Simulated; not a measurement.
These are results of DFT PBE, scalar-relativistic, plane waves, PAW, not measurements. Settings: cutoff 420 eV, Γ-centred meshes spaced at most about 0.3 Å⁻¹, and about 0.25 Å⁻¹ or finer for metals (2π included), Gaussian smearing. Spin is collinear in cells that carry moments; the others ran without spin or lost their moments.

Temperature and zero-point effects are left out.

Problem. Which of these relaxed structures of NbGaSe3 is the lowest in energy?
A.
(no moments)
```
Nb Ga Se
1.0
     5.07916    0.00000    0.00000
     0.00000    5.07916    0.00000
     0.00000    0.00000    5.07916
Nb Ga Se
1 1 3
Direct
  0.00000 0.00000 0.00000
  0.50000 0.50000 0.50000
  0.00000 0.00000 0.50000
  0.00000 0.50000 0.00000
  0.50000 0.00000 0.00000
```

B.
(parallel moments up to 2.3 μB, with smaller opposite ones on Se)
```
Nb Ga Se
1.0
     4.87672    0.00000    0.00000
     0.00000    4.87672    0.00000
     0.00000    0.00000    4.87672
Nb Ga Se
1 1 3
Direct
  0.00000 0.00000 0.00000
  0.50000 0.50000 0.50000
  0.50000 0.50000 0.00000
  0.00000 0.50000 0.50000
  0.50000 0.00000 0.50000
```

Solution. A. The other, B, lies 0.82 eV/atom higher. Forms: A cubic perovskite type, Pm-3m; B cubic perovskite type, Pm-3m. Counting Se atoms around Ga and Nb (those within 1.25 times the shortest such distance or 1.15 times the sum of covalent radii, 1.27 where that leaves under three; the shortest distance is added where it exceeds 1.18 times the sum of covalent radii): A has Nb 6, Ga 12 from 3.6 Å; B has Nb 12 from 3.4 Å, Ga 6. Both come from invented guesses.

Another magnetic order may lie lower. Cells relaxed within their symmetry can be saddle points. Some candidate types were left out of the draw beforehand, so a known form may be missing.
